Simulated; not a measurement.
# F started midway between two neighbours in rocksalt MgO, 65 atoms, charge +1

All numbers come from an electronic-structure code (PAW, plane waves, no spin–orbit coupling) at the single k point (¼, ¼, ¼) without its symmetry partners. The atoms were relaxed with PBEsol in a fixed cell; other functionals are single points on those atoms unless said otherwise. The valence top and gap of the host come from its small cell on a dense mesh, with the band extrema sought between the mesh points, lined up by the mean potential, PBEsol gap 4.62 eV, HSE06 gap 6.46 eV. The charge correction uses an assumed dielectric constant of 9.8.

Cell: a = 8.429 Å, b = 8.429 Å, c = 8.429 Å, α = 90.00°, β = 90.00°, γ = 90.00°.

Nearest atoms after relaxation, from the placed atom (for vacancies from the middle of the vacant sites): O at 1.65 Å, Mg at 1.91 Å, Mg at 1.93 Å, Mg at 1.94 Å, O at 2.39 Å, O at 2.40 Å, O at 2.42 Å, Mg at 2.82 Å.

Chemical potentials μ are those of reference phases of the elements at zero temperature by the same functional (the usual solids, diamond for C, grey Sn, and the molecules H2, N2, O2, F2, Cl2, Br2 and S8).

| functional | E(defect) − E(host) − Σ nμ + q·E_VBM (eV) | monopole (eV) | alignment (eV) | formation energy at E_F = VBM (eV) | moment (μB) | wall time, shared host |
| --- | --- | --- | --- | --- | --- | --- |
| PBEsol | 1.58 | 0.25 | -0.03 | 1.80 | 0 (no spin) | 35 s on NVIDIA H100 (relaxation) |
| HSE06 | 1.27 | 0.25 | 0.00 | 1.52 | 0 (no spin) | 57 s on NVIDIA H100 |

Q: How does the monopole term follow by hand for this cubic cell?

A: q²·α·e²/(4πε₀)/(2εL) with the Madelung constant α = 2.837 and e²/4πε₀ = 14.40 eV·Å: 1 × 2.837 × 14.40 / (2 × 9.8 × 8.429) = 0.25 eV.

HSE06 one-electron levels near the gap (the ten most localised at most), from the host's valence top, not corrected for the charge's images:

```
level (eV)  spin  filling  atoms sharing it  element of the atom with most weight
     -0.27  both     2.00              23.4                                spread
     -0.26  both     2.00              24.6                                spread
     -0.25  both     2.00              26.5                                spread
     -0.23  both     2.00              24.6                                spread
      0.03  both     2.00              30.7                                spread
      0.04  both     2.00              31.1                                spread
      1.98  both     0.00               3.0                                     O
```

All elements are taken at their own reference at once; growth conditions shift these energies, within the limits that competing phases set.

One k point and a cell of this size can leave errors of several tenths of an eV in such numbers.
